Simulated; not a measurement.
**Forms of Ge4P: one energy to predict**

All numbers below come from DFT PBE, scalar-relativistic, plane waves, PAW. All cells share a 420 eV cutoff and Γ-centred k meshes spaced at most about 0.3 Å⁻¹ (about 0.25 or finer for metals, 2π included). No spin polarisation.

Temperature and zero-point effects are left out. Rows are sorted by volume; energies count from the lowest form computed. Coordination counts Ge atoms around P (those within 1.25 times the shortest such distance or 1.15 times the sum of covalent radii; the shortest distance is added where it is long for a bond). The table shows 7 of 8 forms computed.

```csv
row,form,source,atoms,coordination,V (Å³/atom),gap on mesh (eV),ΔE (meV/atom)
1,R-3m,invented,5,P 6,19.3,0,0
2,P4/mmm,invented,5,P 8 from 2.7 Å,20.2,0,171
3,P4/mmm,invented,5,P 10 from 2.7 Å,20.4,0,241
4,Im-3m,invented,5,P 8,21.4,0,298
5,R-3m,invented,5,P 6,22.7,0,330
6,F-43m,invented,5,P 12 from 3.2 Å,22.8,0,492
7,F-43m,invented,5,P 4,38.9,0,?
```

The cell of row 7:

```cif
data_structure
_symmetry_space_group_name_H-M 'P 1'
_symmetry_Int_Tables_number 1
_cell_length_a 6.5057
_cell_length_b 6.5057
_cell_length_c 6.5057
_cell_angle_alpha 60.000
_cell_angle_beta 60.000
_cell_angle_gamma 60.000
_cell_volume 194.70
loop_
_atom_site_label
_atom_site_type_symbol
_atom_site_fract_x
_atom_site_fract_y
_atom_site_fract_z
_atom_site_occupancy
Ge1 Ge 0.85178 0.44465 0.85178 1
Ge2 Ge 0.85178 0.85178 0.44465 1
Ge3 Ge 0.85178 0.85178 0.85178 1
Ge4 Ge 0.44465 0.85178 0.85178 1
P1 P 0.00000 0.00000 0.00000 1
```

Question: Estimate the missing energy, and say where the row ranks.

Answer: 0.71 eV/atom, which puts it above row 6, the highest in the table. Counting Ge atoms around P, row 7 has P 4 and the lowest form (row 1) has P 6. The lowest form (row 1) holds Ge–Ge nets (shortest 2.57 Å); in row 7 the shortest Ge–Ge distance is 2.65 Å, near bonding range too.

An observed structure of this formula, if there is one, may be missing.

Cells relaxed within their symmetry can be saddle points. Some candidate types were left out of the draw beforehand, so a known form may be missing.
